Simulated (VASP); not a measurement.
# Mg2ZnO3 (P1) in VASP: relaxation of cell and atoms with PBE

Aim: the relaxation of cell and atoms of Mg2ZnO3 with PBE.

Everything below comes from runs of VASP 6.6.1. Logs are shortened: lines on timing, memory, paths and dates and some standing lists are left out, and cuts for length are marked.

## Step 1: The crystal as given

The typed cell holds 12 atoms: a = 5.312 Å, b = 10.445 Å, c = 5.207 Å, α = 145.70°, β = 132.13°, γ = 60.56°.

The cell was built by a generator and needn't be a form met in nature.

## Step 2: Relaxation of cell and atoms, PBE

Contents of INCAR:

```
SYSTEM = Mg2ZnO3
PREC = Normal
ENCUT = 520
EDIFF = 1E-5
ISMEAR = 0
SIGMA = 0.05
LREAL = Auto
LASPH = .True.
NELM = 80
ALGO = Fast
ISIF = 3
LWAVE = .False.
LCHARG = .False.
GGA = PE
IBRION = 2
NSW = 110
EDIFFG = -0.03
ISYM = 0
KPAR = 8
```

Contents of KPOINTS:

```
regular mesh
0
Gamma
  7 7 7
  0 0 0
```

Contents of POSCAR:

```
Mg2ZnO3
1.0
   -1.5687421000      2.1983896500      4.5745303700
    3.1012479500     -4.2020432200      9.0451802700
    1.5244918300      2.0696761000     -4.5286391700
Mg Zn O
4 2 6
Direct
    0.3256874400      0.1500794500      0.9724480300
    0.3109382400      0.6632756600      0.9696409400
    0.6223135900      0.3115002500      0.9728999000
    0.6607999200      0.8564525700      0.0458426100
    0.0212164500      0.0138109600      0.0847594000
    0.0482270500      0.5030564100      0.0636130600
    0.1519632000      0.3534976800      0.4996975700
    0.1778932900      0.8484749900      0.5195353600
    0.8621367800      0.1437923800      0.4892595400
    0.7942265300      0.6640208900      0.5161709100
    0.4991212900      0.9873384300      0.4913724000
    0.4775763000      0.4846181500      0.4311708400
```

Potentials or basis: VASP PAW PBE potentials, release 64 (Mg, Zn, O).

Started as:

```sh
> cat potpaw_PBE.64/Mg/POTCAR potpaw_PBE.64/Zn/POTCAR potpaw_PBE.64/O/POTCAR > POTCAR
> mpirun -np 8 vasp_std > vasp.out
```

OUTCAR:

```text
SYSTEM = Mg2ZnO3
   PREC = Normal
   ENCUT = 520
   EDIFF = 1E-5
   ISMEAR = 0
   LREAL = Auto
   LASPH = .True.
   NELM = 80
   ISIF = 3
   GGA = PE
   IBRION = 2
   NSW = 110
   EDIFFG = -0.03
   ISYM = 0

 ion  position               nearest neighbor table
   1  0.326  0.150  0.972-   8 1.94   9 1.99  11 2.13   7 2.18  12 2.23   9 2.28   5 2.71   3 2.82
                             4 2.89   4 2.91   6 2.95   2 3.02   5 3.05   3 3.09   2 3.14   5 3.15
   2  0.311  0.663  0.970-   7 2.00  11 2.08  10 2.10   8 2.16  10 2.21  12 2.28   6 2.72   5 2.86
                             4 3.01   1 3.02   6 3.09   4 3.13   1 3.14   4 3.16   3 3.17   3 3.21
   3  0.622  0.312  0.973-  12 1.88  11 2.03   7 2.12   7 2.23  10 2.24   9 2.42   5 2.73   6 2.81
                             1 2.82   4 2.90   5 3.06   1 3.09   6 3.13   2 3.17   2 3.21   1 3.26
   4  0.661  0.856  0.046-   9 1.97  10 2.05  11 2.07   8 2.12   8 2.16  12 2.30   1 2.89   3 2.90
                             5 2.90   1 2.91   6 2.94   2 3.01   5 3.03   2 3.13   2 3.16   5 3.18
   5  0.021  0.014  0.085-   9 1.88  11 2.02  11 2.27  10 2.29   7 2.34   8 2.41   1 2.71   3 2.73
                             2 2.86   4 2.90   6 2.97   4 3.03   1 3.05   3 3.06   1 3.15   4 3.18
   6  0.048  0.503  0.064-  12 1.80   7 2.26   9 2.27   8 2.29  10 2.39  12 2.49   2 2.72   3 2.81
                             4 2.94   1 2.95   5 2.97   2 3.09   3 3.13   1 3.26   4 3.27   2 3.27
   7  0.152  0.353  0.500-   2 2.00   3 2.12   1 2.18   3 2.23   6 2.26   5 2.34
   8  0.178  0.848  0.520-   1 1.94   4 2.12   4 2.16   2 2.16   6 2.29   5 2.41
   9  0.862  0.144  0.489-   5 1.88   4 1.97   1 1.99   6 2.27   1 2.28   3 2.42
  10  0.794  0.664  0.516-   4 2.05   2 2.10   2 2.21   3 2.24   5 2.29   6 2.39
  11  0.499  0.987  0.491-   5 2.02   3 2.03   4 2.07   2 2.08   1 2.13   5 2.27
  12  0.478  0.485  0.431-   6 1.80   3 1.88   1 2.23   2 2.28   4 2.30   6 2.49

IMPORTANT INFORMATION: All symmetrisations will be switched off!
NOSYMM: (Re-)initialisation of all symmetry stuff for point group C_1.

----------------------------------------------------------------------------------------

                                     Primitive cell

  volume of cell :     119.3711

  direct lattice vectors                    reciprocal lattice vectors
    -1.568742100  2.198389650  4.574530370     0.002588098  0.233169845  0.107434391
     3.101247950 -4.202043220  9.045180270     0.162715371  0.001092666  0.055274821
     1.524491830  2.069676100 -4.528639170     0.327610380  0.237715098 -0.001891826

  length of vectors
     5.312268530 10.444625038  5.207322463     0.256743108  0.171851074  0.404772291

  position of ions in fractional coordinates (direct lattice)
     0.325687440  0.150079450  0.972448030
     0.310938240  0.663275660  0.969640940
     0.622313590  0.311500250  0.972899900
     0.660799920  0.856452570  0.045842610
     0.021216450  0.013810960  0.084759400
     0.048227050  0.503056410  0.063613060
     0.151963200  0.353497680  0.499697570
     0.177893290  0.848474990  0.519535360
     0.862136780  0.143792380  0.489259540
     0.794226530  0.664020890  0.516170910
     0.499121290  0.987338430  0.491372400
     0.477576300  0.484618150  0.431170840

  ion indices of the primitive-cell ions
   primitive index   ion index
                 1           1
                 2           2
                 3           3
                 4           4
                 5           5
                 6           6
                 7           7
                 8           8
                 9           9
                10          10
                11          11
                12          12

----------------------------------------------------------------------------------------

 KPOINTS: regular mesh

Automatic generation of k-mesh.
 Grid dimensions read from file:
 generate k-points for:    7    7    7

 Generating k-lattice:

  Cartesian coordinates                     Fractional coordinates (reciprocal lattice)
     0.000369728  0.033309978  0.015347770     0.142857143  0.000000000  0.000000000
     0.023245053  0.000156095  0.007896403     0.000000000  0.142857143 -0.000000000
     0.046801483  0.033959300 -0.000270261    -0.000000000  0.000000000  0.142857143

  Length of vectors
     0.036677587  0.024550153  0.057824613

  Shift w.r.t. Gamma in fractional coordinates (k-lattice)
     0.000000000  0.000000000  0.000000000

 Subroutine IBZKPT returns following result:
 ===========================================

 Found    172 irreducible k-points:

 Following reciprocal coordinates:
            Coordinates               Weight
  0.000000  0.000000  0.000000      1.000000
  0.142857  0.000000 -0.000000      2.000000
  0.285714 -0.000000  0.000000      2.000000
  0.428571  0.000000 -0.000000      2.000000
 -0.000000  0.142857  0.000000      2.000000
  0.142857  0.142857 -0.000000      2.000000
[... 16 lines left out ...]
 -0.428571  0.428571  0.000000      2.000000
 -0.285714  0.428571 -0.000000      2.000000
 [... further k-points ...]
   k-points           NKPTS =    172   k-points in BZ     NKDIM =    172   number of bands    NBANDS=     41
   number of dos      NEDOS =    301   number of ions     NIONS =     12
   total plane-waves  NPLWV =  54000
   dimension x,y,z NGX =    30 NGY =   60 NGZ =   30
   dimension x,y,z NGXF=    60 NGYF=  120 NGZF=   60
   ions per type =               4   2   6
   NGX,Y,Z   is equivalent  to a cutoff of   9.39,  9.55,  9.58 a.u.
   NGXF,Y,Z  is equivalent  to a cutoff of  18.78, 19.10, 19.16 a.u.
 SYSTEM =  Mg2ZnO3
   PREC   = normal    normal or accurate (medium, high low for compatibility)
   ISTART =      0    job   : 0-new  1-cont  2-samecut
   ICHARG =      2    charge: 1-file 2-atom 10-const
   ISPIN  =      1    spin polarized calculation?
   LNONCOLLINEAR =      F non collinear calculations
   LSORBIT =      F    spin-orbit coupling
   LASPH  =      T    aspherical Exc in radial PAW
   ENCUT  =  520.0 eV  38.22 Ry    6.18 a.u.   9.88 19.42  9.68*2*pi/ulx,y,z
   NELM   =     80;   NELMIN=  2; NELMDL= -5     # of ELM steps
   EDIFF  = 0.1E-04   stopping-criterion for ELM
   LREAL  =      T    real-space projection
   EDIFFG = -.3E-01   stopping-criterion for IOM
   NSW    =    110    number of steps for IOM
   IBRION =      2    ionic relax: 0-MD 1-quasi-New 2-CG
   NFREE  =      1    steps in history (QN), initial steepest desc. (CG)
   ISIF   =      3    stress and relaxation
   ISYM   =      0    0-nonsym 1-usesym 2-fastsym
   POTIM  = 0.5000    time-step for ionic-motion
   TEBEG  =    0.0;   TEEND  =   0.0 temperature during run
   PSTRESS=    0.0 pullay stress
   NELECT =      68.0000    total number of electrons
   NUPDOWN=      -1.0000    fix difference up-down
   EMIN   =  10.00;   EMAX   =-10.00  energy-range for DOS
   EFERMI =   0.00;   METHOD = LEGACY
   ISMEAR =     0;   SIGMA  =   0.05  broadening in eV -4-tet -1-fermi 0-gaus
   EFERMI_NEDOS =   21; number of points for ismear=-14 and -15
   IALGO  =     68    algorithm
   IMIX   =      4    mixing-type and parameters
     AMIX     =   0.40;   BMIX     =  1.00
     AMIX_MAG =   1.60;   BMIX_MAG =  1.00
  volume/ion in A,a.u.               =       9.95        67.13
  Fermi-wavevector in a.u.,A,eV,Ry     =   1.357099  2.564545 25.058079  1.841717
  Thomas-Fermi vector in A             =   2.484046
   LORBIT       =      0    0 simple, 1 ext, 2 COOP (PROOUT), +10 PAW based schemes
   GGA     = PE    functional components
   LHFCALC =     F    Hartree Fock is set to
   AEXX    =    0.0000 exact exchange contribution
   IVDW    =     0    specifies the selected vdW correction
   LEPSILON=     F    determine dielectric tensor
   LRPA    =     F    only Hartree local field effects (RPA)
 conjugate gradient relaxation of ions
 non-spin polarized calculation
 RMM-DIIS sequential band-by-band and
 Gauss-broadening in eV      SIGMA  =   0.05
  energy-cutoff  :      520.00
  volume of cell :      119.37
 maximum number of plane-waves:      3240
   NGX = 19   NGY = 39   NGZ = 19

--------------------------------------- Ionic step        1  -------------------------------------------

 number of electron      68.0000013 magnetization

 Free energy of the ion-electron system (eV)
  ---------------------------------------------------
  ext. energy  EPLUGINS =         0.00000000
  ---------------------------------------------------
  free energy    TOTEN  =       -62.73474127 eV

  energy without entropy =      -62.73474127  energy(sigma->0) =      -62.73474127

------------------------ aborting loop because EDIFF is reached ----------------------------------------

  FORCE on cell =-STRESS in cart. coord.  units (eV):
  Direction    XX          YY          ZZ          XY          YZ          ZX
  --------------------------------------------------------------------------------------
  -------------------------------------------------------------------------------------
  Total        2.4474756      5.9652843      4.5721389      1.2169212     -1.3278913     -0.8205644
  in kB       32.8495811     80.0649804     61.3664325     16.3332996    -17.8227200    -11.0134685
  external PRESSURE =      58.0936646 kB  Pullay stress =       0.0000000 kB
[... 119 lines left out ...]
  FREE ENERGIE OF THE ION-ELECTRON SYSTEM (eV)
  ---------------------------------------------------
  free  energy   TOTEN  =       -64.4591256590 eV

  energy  without entropy=      -64.4591256590  energy(sigma->0) =      -64.45912566

[... ionic steps 4 to 9 ...]

--------------------------------------- Ionic step       10  -------------------------------------------

 number of electron      68.0000020 magnetization

------------------------ aborting loop because EDIFF is reached ----------------------------------------
[... 87 lines left out ...]
--------------------------------------- Ionic step       12  -------------------------------------------

 number of electron      68.0000022 magnetization

 Free energy of the ion-electron system (eV)
  ---------------------------------------------------
  ext. energy  EPLUGINS =         0.00000000
  ---------------------------------------------------
  free energy    TOTEN  =       -64.98259977 eV

  energy without entropy =      -64.98259977  energy(sigma->0) =      -64.98259977

 E-fermi :   3.1944     XC(G=0): -11.3358

 val. band max:        2.9749883998   @ k =   0.1429   0.1429   0.4286
 cond. band min:       5.6554620464   @ k =   0.0000   0.0000   0.0000
 fundamental gap:      2.6804736466
 Fermi energy:         3.1943955142

 k-point     1 :       0.0000    0.0000    0.0000
  band No.  band energies     occupation
      1     -14.7469      2.00000
      2     -13.6210      2.00000
      3     -13.4463      2.00000
      4     -13.3889      2.00000
      5     -13.2975      2.00000
      6     -13.2378      2.00000
[... 1045 lines left out ...]
     40      12.0031      0.00000
     41      12.4389      0.00000

 [... further k-points ...]

------------------------ aborting loop because EDIFF is reached ----------------------------------------

  FORCE on cell =-STRESS in cart. coord.  units (eV):
  Direction    XX          YY          ZZ          XY          YZ          ZX
  --------------------------------------------------------------------------------------
  -------------------------------------------------------------------------------------
  Total       -0.1011805     -0.0915142     -0.1312259      0.0118926     -0.0089336     -0.0120192
  in kB       -1.3790489     -1.2473018     -1.7885555      0.1620914     -0.1217619     -0.1638165
  external PRESSURE =      -1.4716354 kB  Pullay stress =       0.0000000 kB
[... 27 lines left out ...]
  FREE ENERGIE OF THE ION-ELECTRON SYSTEM (eV)
  ---------------------------------------------------
  free  energy   TOTEN  =       -64.9825997684 eV

  energy  without entropy=      -64.9825997684  energy(sigma->0) =      -64.98259977

 reached required accuracy - stopping structural energy minimisation
```

It took 15 min on 8 MPI ranks of Intel Xeon Platinum 8488C (Sapphire Rapids), shared host; peak memory 0.61 GiB.

What came out:

- Free energy: -64.9826 eV
- Relaxed volume: 9.80 Å³/atom
- Relaxed cell: a = 5.240 Å, b = 10.481 Å, c = 5.240 Å, α = 146.39°, β = 131.86°, γ = 59.99°
- Space group after relaxing (to 0.05 Å): Immm (No. 71)
- Energy gained by relaxing: 187.3 meV/atom
- Ionic steps: 12
- Pressure after relaxing: -0.1 GPa
- Largest force after relaxing: 0.025 eV/Å
- Band gap on the k mesh: 2.68 eV, indirect (least direct gap 3.29 eV)

Forces in eV/Å, atoms in the order of the input:
```
Mg   0.008 -0.002  0.000
Mg   0.003 -0.004  0.015
Mg   0.007 -0.001 -0.006
Mg   0.003 -0.006  0.000
Zn  -0.016  0.014 -0.002
Zn  -0.023 -0.001 -0.009
O    0.019  0.001  0.006
O   -0.003  0.009 -0.009
O   -0.005  0.005  0.005
O    0.007  0.000 -0.006
O    0.000 -0.013  0.001
O    0.000 -0.001  0.004
```

The path:
```
step  energy change (eV)  largest force (eV/Å)  pressure (GPa)  volume (Å³)
   1              0.0000                3.7520            5.81       119.37
   2             -1.6990                0.9737           -8.44       125.70
   3             -1.7244                0.8192          -10.10       127.11
   4             -2.1341                0.8939            1.66       116.52
   5             -2.1470                0.7869           -0.23       117.94
   6             -2.2167                0.3223            0.18       117.41
   7             -2.2356                0.1698            0.68       116.98
   8             -2.2436                0.0780           -0.41       117.75
   9             -2.2441                0.0726           -0.59       117.94
  10             -2.2472                0.0601            0.12       117.45
  11             -2.2473                0.0582            0.24       117.39
  12             -2.2479                0.0247           -0.15       117.55
```

Final structure:
```
Mg Zn O
1.0
    -1.51469    2.13725    4.53847
     3.03120   -4.27447    9.07678
     1.51434    2.13697   -4.53833
Mg Zn O
4 2 6
Direct
  0.33044 0.16528 0.00421
  0.33030 0.66515 0.00432
  0.66181 0.33091 0.00416
  0.66184 0.83109 0.00471
  0.99556 0.99900 0.00578
  0.99618 0.49930 0.00656
  0.16739 0.33361 0.50380
  0.16748 0.83409 0.50435
  0.82431 0.16259 0.50473
  0.82457 0.66241 0.50449
  0.49621 0.99820 0.50467
  0.49602 0.49830 0.50462
```

Levels at points of the mesh, in eV from the valence-band top:
```tsv
k point	band 31	band 32	band 33	band 34	band 35	band 36	band 37	band 38
(0.00, 0.00, 0.00)	-0.67	-0.62	-0.62	-0.61	2.68	5.85	8.45	8.89
```

Caveat: an odd mesh through Γ misses points on the zone boundary, where band edges often lie.
